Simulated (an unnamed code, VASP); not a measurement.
# Ni: VASP beside the unnamed code

Contents of INCAR:

```
SYSTEM = Ni
PREC = Accurate
ENCUT = 520
EDIFF = 1E-6
ISMEAR = 1
SIGMA = 0.1
LREAL = .FALSE.
LASPH = .TRUE.
NELM = 100
ALGO = Normal
ISIF = 2
LWAVE = .FALSE.
LCHARG = .TRUE.
GGA = PE
LELF = .TRUE.
LVHAR = .TRUE.
NBANDS = 11
```

File KPOINTS:

```
Automatic mesh
0
G
  15 15 15
  0 0 0
```

The input POSCAR:

```
Ni
1.0
    0.0000000000      1.7572466680      1.7572466680
    1.7572466680      0.0000000000      1.7572466680
    1.7572466680      1.7572466680      0.0000000000
Ni
1
Direct
    0.0000000000      0.0000000000      0.0000000000
```

Input for the unnamed code:

```yaml
crystal:
  lattice:
    - [0.0, 1.757246668, 1.757246668]
    - [1.757246668, 0.0, 1.757246668]
    - [1.757246668, 1.757246668, 0.0]
  atoms:
    - { symbol: Ni, position: [0.0, 0.0, 0.0] }
hamiltonian:
  xc: pbe
  pseudopotentials:
    kind: paw
    paw:
      Ni: "pseudopotentials/Ni.paw"
basis:
  ecutwfc: 420
  fft_grid_basis: typed
kpoints:
  mp_grid: { grid: [15, 15, 15], shift: [0, 0, 0] }
magnetization:
  spin_polarized: false
scf:
  occupations: { method: methfessel_paxton, width: 0.1 }
  lower_state_search: "off"
output:
  stress: true
```

Alike in both runs: task single point; functional PBE; k mesh 15 × 15 × 15; occupations methfessel-paxton of order 1, width 0.1 eV; no spin polarisation.

```csv
,VASP,unnamed code
version,VASP 6.6.1,unnamed code
potentials or method,"VASP PAW PBE potentials, release 64 (Ni)","plane waves (420 eV) with PAW, scalar-relativistic"
plane-wave cutoff (eV),520,420
valence electrons in the cell,10,18
```

|  | VASP | unnamed code | unnamed code less VASP |
| --- | --- | --- | --- |
| pressure (GPa) | -0.7 | -0.7 | 0.00 |

The two sets of potentials don't hold the same shells in valence.

Caveats: the run has no spin polarisation. Spin polarisation is off, so any magnetic state and its effect on volume and gap are missing.

Run times:

- unnamed code: 1.6 s of wall time on 1 thread of an Intel Xeon Platinum 8259CL (Skylake/Cascade Lake), started by `dft run input.yaml --threads 1 --pin off --max-ram 3584MiB --backend cpu --events-out ev --progress --plain --runs-dir out`.

Each run was timed once on a shared host, so it is rough. A time includes anything else that the run computed. The unnamed code was a development build. These times show the scale of the cost.
